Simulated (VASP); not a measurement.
# Te (Im-3m) in VASP: further runs

One crystal, Te, is run at these levels: PBE; tasks: density of states, electric field gradients.

Program: VASP 6.6.1. These are calculated values, not measurements. Logs are shortened: lines on timing, memory, paths and dates and some standing lists are left out, and cuts for length are marked.

## (1) The crystal as given

The structure is cubic, space group Im-3m (No. 229). Conventional cell: a = 3.852 Å, b = 3.852 Å, c = 3.852 Å, α = 90.00°, β = 90.00°, γ = 90.00°. Te (site symmetry m-3m) has 8 Te at 3.34 Å as nearest neighbours.

This isn't the form of Te at room conditions, which is trigonal, of chains.

## (2) Density of states, PBE

Contents of POSCAR:

```
Te
1.0
   -1.9262019357      1.9262019357      1.9262019357
    1.9262019357     -1.9262019357      1.9262019357
    1.9262019357      1.9262019357     -1.9262019357
Te
1
Direct
    0.0000000000      0.0000000000      0.0000000000
```

Contents of INCAR.step1:

```
SYSTEM = Te
ALGO = Normal
EDIFF = 1E-6
ENCUT = 520
GGA = PE
ISIF = 2
ISMEAR = -1
LASPH = .True.
LCHARG = .True.
LREAL = .False.
LWAVE = .False.
NBANDS = 9
NELM = 100
PREC = Accurate
SIGMA = 0.05
```

Contents of KPOINTS.step1:

```
k-points
0
Gamma
  14 14 14
  0 0 0
```

Contents of INCAR.step2:

```
SYSTEM = Te
ALGO = Normal
EDIFF = 1E-6
ENCUT = 520
GGA = PE
ICHARG = 11
ISIF = 2
ISMEAR = -5
LASPH = .True.
LCHARG = .False.
LORBIT = 11
LREAL = .False.
LWAVE = .False.
NBANDS = 9
NEDOS = 2001
NELM = 100
PREC = Accurate
SIGMA = 0.05
```

Contents of KPOINTS.step2:

```
k-points
0
Gamma
  21 21 21
  0 0 0
```

Potentials or basis: VASP PAW PBE potentials, release 64 (Te).

Launch:

```bash
cat potpaw_PBE.64/Te/POTCAR > POTCAR
cp INCAR.step1 INCAR
cp KPOINTS.step1 KPOINTS
mpirun -np 1 vasp_std > vasp.out
cp INCAR.step2 INCAR
cp KPOINTS.step2 KPOINTS
mpirun -np 1 vasp_std > vasp.out
```

OUTCAR:

```text
SYSTEM = Te
   EDIFF = 1E-6
   ENCUT = 520
   GGA = PE
   ICHARG = 11
   ISIF = 2
   ISMEAR = -5
   LASPH = .True.
   LORBIT = 11
   LREAL = .False.
   NELM = 100
   PREC = Accurate

 ion  position               nearest neighbor table
   1  0.000  0.000  0.000-

  LATTYP: Found a body centered cubic cell.
 ALAT       =     3.8524038714

  Lattice vectors:

 A1 = (  -1.9262019357,   1.9262019357,   1.9262019357)
 A2 = (   1.9262019357,  -1.9262019357,   1.9262019357)
 A3 = (   1.9262019357,   1.9262019357,  -1.9262019357)

Analysis of symmetry for initial positions (statically):
=====================================================================
 Subroutine PRICEL returns:
 Original cell was already a primitive cell.

 Routine SETGRP: Setting up the symmetry group for a
 body centered cubic supercell.

 Subroutine GETGRP returns: Found 48 space group operations
 (whereof 48 operations were pure point group operations)
 out of a pool of 48 trial point group operations.

The static configuration has the point symmetry O_h .

Analysis of symmetry for dynamics (positions and initial velocities):
=====================================================================
 Subroutine PRICEL returns:
 Original cell was already a primitive cell.

 Routine SETGRP: Setting up the symmetry group for a
 body centered cubic supercell.

 Subroutine GETGRP returns: Found 48 space group operations
 (whereof 48 operations were pure point group operations)
 out of a pool of 48 trial point group operations.

The dynamic configuration has the point symmetry O_h .

 Subroutine INISYM returns: Found 48 space group operations
 (whereof 48 operations are pure point group operations),
 and found     1 'primitive' translations

----------------------------------------------------------------------------------------

                                     Primitive cell

  volume of cell :      28.5868

  direct lattice vectors                    reciprocal lattice vectors
    -1.926201936  1.926201936  1.926201936     0.000000000  0.259578184  0.259578184
     1.926201936 -1.926201936  1.926201936     0.259578184  0.000000000  0.259578184
     1.926201936  1.926201936 -1.926201936     0.259578184  0.259578184  0.000000000

  length of vectors
     3.336279618  3.336279618  3.336279618     0.367098988  0.367098988  0.367098988

  position of ions in fractional coordinates (direct lattice)
     0.000000000  0.000000000  0.000000000

  ion indices of the primitive-cell ions
   primitive index   ion index
                 1           1

----------------------------------------------------------------------------------------

 KPOINTS: k-points

Automatic generation of k-mesh.
 Grid dimensions read from file:
 generate k-points for:   21   21   21

 Generating k-lattice:

  Cartesian coordinates                     Fractional coordinates (reciprocal lattice)
     0.000000000  0.012360866  0.012360866     0.047619048  0.000000000  0.000000000
     0.012360866  0.000000000  0.012360866     0.000000000  0.047619048  0.000000000
     0.012360866  0.012360866  0.000000000     0.000000000  0.000000000  0.047619048

  Length of vectors
     0.017480904  0.017480904  0.017480904

  Shift w.r.t. Gamma in fractional coordinates (k-lattice)
     0.000000000  0.000000000  0.000000000

 TETIRR: Found  10986 inequivalent tetrahedra from    55566

 Subroutine IBZKPT returns following result:
 ===========================================

 Found    286 irreducible k-points:

 Following reciprocal coordinates:
            Coordinates               Weight
  0.000000  0.000000  0.000000      1.000000
  0.047619  0.000000  0.000000     12.000000
  0.095238  0.000000  0.000000     12.000000
  0.142857  0.000000  0.000000     12.000000
  0.190476  0.000000  0.000000     12.000000
  0.238095  0.000000  0.000000     12.000000
[... 16 lines left out ...]
  0.142857  0.095238  0.000000     48.000000
  0.190476  0.095238 -0.000000     48.000000
 [... further k-points ...]
   k-points           NKPTS =    286   k-points in BZ     NKDIM =    286   number of bands    NBANDS=      9
   number of dos      NEDOS =   2001   number of ions     NIONS =      1
   total plane-waves  NPLWV =  21952
   dimension x,y,z NGX =    28 NGY =   28 NGZ =   28
   dimension x,y,z NGXF=    56 NGYF=   56 NGZF=   56
   ions per type =               1
   NGX,Y,Z   is equivalent  to a cutoff of  13.95, 13.95, 13.95 a.u.
   NGXF,Y,Z  is equivalent  to a cutoff of  27.90, 27.90, 27.90 a.u.
 SYSTEM =  Te
   PREC   = accura    normal or accurate (medium, high low for compatibility)
   ISTART =      0    job   : 0-new  1-cont  2-samecut
   ICHARG =     11    charge: 1-file 2-atom 10-const
   ISPIN  =      1    spin polarized calculation?
   LNONCOLLINEAR =      F non collinear calculations
   LSORBIT =      F    spin-orbit coupling
   LASPH  =      T    aspherical Exc in radial PAW
   ENCUT  =  520.0 eV  38.22 Ry    6.18 a.u.   6.20  6.20  6.20*2*pi/ulx,y,z
   NELM   =    100;   NELMIN=  2; NELMDL=  0     # of ELM steps
   EDIFF  = 0.1E-05   stopping-criterion for ELM
   LREAL  =      F    real-space projection
   EDIFFG = 0.1E-04   stopping-criterion for IOM
   NSW    =      0    number of steps for IOM
   IBRION =     -1    ionic relax: 0-MD 1-quasi-New 2-CG
   NFREE  =      0    steps in history (QN), initial steepest desc. (CG)
   ISIF   =      2    stress and relaxation
   ISYM   =      2    0-nonsym 1-usesym 2-fastsym
   POTIM  = 0.5000    time-step for ionic-motion
   TEBEG  =    0.0;   TEEND  =   0.0 temperature during run
   PSTRESS=    0.0 pullay stress
   NELECT =       6.0000    total number of electrons
   NUPDOWN=      -1.0000    fix difference up-down
   EMIN   =  10.00;   EMAX   =-10.00  energy-range for DOS
   EFERMI =   0.00;   METHOD = LEGACY
   ISMEAR =    -5;   SIGMA  =   0.05  broadening in eV -4-tet -1-fermi 0-gaus
   EFERMI_NEDOS =   21; number of points for ismear=-14 and -15
   IALGO  =     38    algorithm
   IMIX   =      4    mixing-type and parameters
     AMIX     =   0.40;   BMIX     =  1.00
     AMIX_MAG =   1.60;   BMIX_MAG =  1.00
  volume/ion in A,a.u.               =      28.59       192.91
  Fermi-wavevector in a.u.,A,eV,Ry     =   0.972904  1.838522 12.878495  0.946543
  Thomas-Fermi vector in A             =   2.103241
   LORBIT       =     11    0 simple, 1 ext, 2 COOP (PROOUT), +10 PAW based schemes
   GGA     = PE    functional components
   LHFCALC =     F    Hartree Fock is set to
   AEXX    =    0.0000 exact exchange contribution
   IVDW    =     0    specifies the selected vdW correction
   LEPSILON=     F    determine dielectric tensor
   LRPA    =     F    only Hartree local field effects (RPA)
 non-spin polarized calculation
 Fermi weights with tetrahedron method with Bloechl corrections
  energy-cutoff  :      520.00
  volume of cell :       28.59
 maximum number of plane-waves:       784
 NGX is ok and might be reduce to    28

 number of electron       6.0000000 magnetization

 Free energy of the ion-electron system (eV)
  ---------------------------------------------------
  ext. energy  EPLUGINS =         0.00000000
  ---------------------------------------------------
  free energy    TOTEN  =        -2.83413481 eV

  energy without entropy =       -2.83413481  energy(sigma->0) =       -2.83413481

 E-fermi :   7.8150     XC(G=0): -10.0580

 val. band max:        7.8602217165   @ k =  -0.2857   0.2857   0.1429
 cond. band min:       7.7850256572   @ k =  -0.4762   0.4762   0.1905
 fundamental gap:     -0.0751960593
 Fermi energy:         7.8149531901

 k-point     1 :       0.0000    0.0000    0.0000
  band No.  band energies     occupation
      1      -6.0411      2.00000
      2      10.7436      0.00000
      3      10.7436      0.00000
      4      10.7436      0.00000
      5      17.5444      0.00000
      6      17.6542      0.00000
      7      17.6542      0.00000
      8      17.6542      0.00000
      9      19.7028      0.00000

 k-point     2 :       0.0476    0.0000    0.0000
  band No.  band energies     occupation
      1      -6.0002      2.00000
      2      10.4364      0.00000
      3      10.6370      0.00000
      4      10.7229      0.00000
      5      17.4004      0.00000
      6      17.4115      0.00000
      7      17.8307      0.00000
      8      17.8428      0.00000
      9      19.0505      0.00000

 k-point     3 :       0.0952    0.0000    0.0000
  band No.  band energies     occupation
      1      -5.8778      2.00000
      2       9.6444      0.00000
      3      10.3501      0.00000
      4      10.6622      0.00000
      5      16.7835      0.00000
      6      16.8884      0.00000
      7      18.3274      0.00000
      8      18.4546      0.00000
      9      18.9043      0.00000

 k-point     4 :       0.1429    0.0000    0.0000
  band No.  band energies     occupation
      1      -5.6757      2.00000
      2       8.5892     -0.08263
      3       9.9540      0.00000
      4      10.5655      0.00000
      5      16.0399      0.00000
      6      16.3465      0.00000
      7      18.6658      0.00000
      8      18.7506      0.00000
      9      19.0726      0.00000
[... 205 lines left out ...]
 k-point    22 :       0.0952    0.0952    0.0000
  band No.  band energies     occupation
      1      -5.5557      2.00000
      2       8.1633      0.28854
      3       9.7362      0.00000
      4      10.2785      0.00000
      5      16.0830      0.00000
      6      16.3411      0.00000
      7      18.2613      0.00000
      8      18.2830      0.00000
      9      19.9801      0.00000

 k-point    23 :       0.1429    0.0952    0.0000
  band No.  band energies     occupation
      1      -5.2795      2.00000
      2       7.1845      2.05602
      3       9.1897      0.00000
      4      10.0855      0.00000
      5      15.6217      0.00000
      6      16.0760      0.00000
      7      18.1257      0.00000
      8      18.9394      0.00000
      9      20.3016      0.00000

 k-point    24 :       0.1905    0.0952   -0.0000
  band No.  band energies     occupation
      1      -4.9340      2.00000
      2       6.1359      2.00048
      3       8.6480     -0.01996
      4       9.8996      0.00000
      5      15.1505      0.00000
      6      15.8607      0.00000
      7      18.0883      0.00000
      8      19.8943      0.00000
      9      20.6150      0.00000

 [... further k-points ...]

------------------------ aborting loop because EDIFF is reached ----------------------------------------

  FORCE on cell =-STRESS in cart. coord.  units (eV):
  Direction    XX          YY          ZZ          XY          YZ          ZX
  --------------------------------------------------------------------------------------
  -------------------------------------------------------------------------------------
  Total       -0.0448812     -0.0448812     -0.0448812      0.0000000     -0.0000000     -0.0000000
  in kB       -2.5154172     -2.5154172     -2.5154172      0.0000000     -0.0000000     -0.0000000
  external PRESSURE =      -2.5154172 kB  Pullay stress =       0.0000000 kB

 VOLUME and BASIS-vectors are now :
 -----------------------------------------------------------------------------
  energy-cutoff  :      520.00
  volume of cell :       28.59
      direct lattice vectors                 reciprocal lattice vectors
    -1.926201936  1.926201936  1.926201936     0.000000000  0.259578184  0.259578184
     1.926201936 -1.926201936  1.926201936     0.259578184  0.000000000  0.259578184
     1.926201936  1.926201936 -1.926201936     0.259578184  0.259578184  0.000000000

 POSITION                                       TOTAL-FORCE (eV/Angst)
 -----------------------------------------------------------------------------------
      0.00000      0.00000      0.00000         0.000000      0.000000      0.000000
 -----------------------------------------------------------------------------------
    total drift:                                0.000000      0.000000      0.000000

  FREE ENERGIE OF THE ION-ELECTRON SYSTEM (eV)
  ---------------------------------------------------
  free  energy   TOTEN  =        -2.8341348139 eV

  energy  without entropy=       -2.8341348139  energy(sigma->0) =       -2.83413481

 total charge

# of ion       s       p       d       tot
------------------------------------------
    1        1.441   1.743   0.046   3.230
```

Run time: 42 s. Hardware: 1 thread of Intel Xeon Platinum 8559C (Emerald Rapids), shared host; peak memory 0.2 GiB.

Results:

| Property | Result |
| --- | --- |
| Valence electrons inside the program's atomic spheres | Te 3.23 |

Levels at points of the mesh, in eV from the Fermi level:
```csv
k point,band 1,band 2,band 3,band 4,band 5,band 6,band 7
"(0.00, 0.00, 0.00)",-13.86,2.93,2.93,2.93,9.73,9.84,9.84
```

States per cell in windows of 1 eV (zero at the Fermi level; states under -8 eV left out):
| from (eV) | total | Te1_p | Te1_d | Te1_s |
| --- | --- | --- | --- | --- |
| -8.0 | 0.00 | 0.00 | 0.00 | 0.00 |
| -7.0 | 0.00 | 0.00 | 0.00 | 0.00 |
| -6.0 | 0.35 | 0.13 | 0.00 | 0.01 |
| -5.0 | 0.80 | 0.31 | 0.00 | 0.03 |
| -4.0 | 0.61 | 0.24 | 0.00 | 0.03 |
| -3.0 | 0.69 | 0.30 | 0.01 | 0.02 |
| -2.0 | 0.76 | 0.35 | 0.01 | 0.02 |
| -1.0 | 0.82 | 0.40 | 0.01 | 0.02 |
| 0.0 | 0.75 | 0.40 | 0.01 | 0.01 |
| 1.0 | 1.02 | 0.59 | 0.01 | 0.01 |
| 2.0 | 0.23 | 0.15 | 0.00 | 0.00 |
| 3.0 | 0.08 | 0.00 | 0.02 | 0.00 |
| 4.0 | 0.16 | 0.01 | 0.03 | 0.00 |
| 5.0 | 0.27 | 0.02 | 0.05 | 0.00 |
| 6.0 | 0.95 | 0.06 | 0.21 | 0.03 |
| 7.0 | 0.99 | 0.07 | 0.26 | 0.02 |

Caveat: tetrahedron occupations give inexact forces and stress in metals. The run has no spin-orbit coupling, so splittings on Te are missing.

(Part 1 of 2 ends here.)
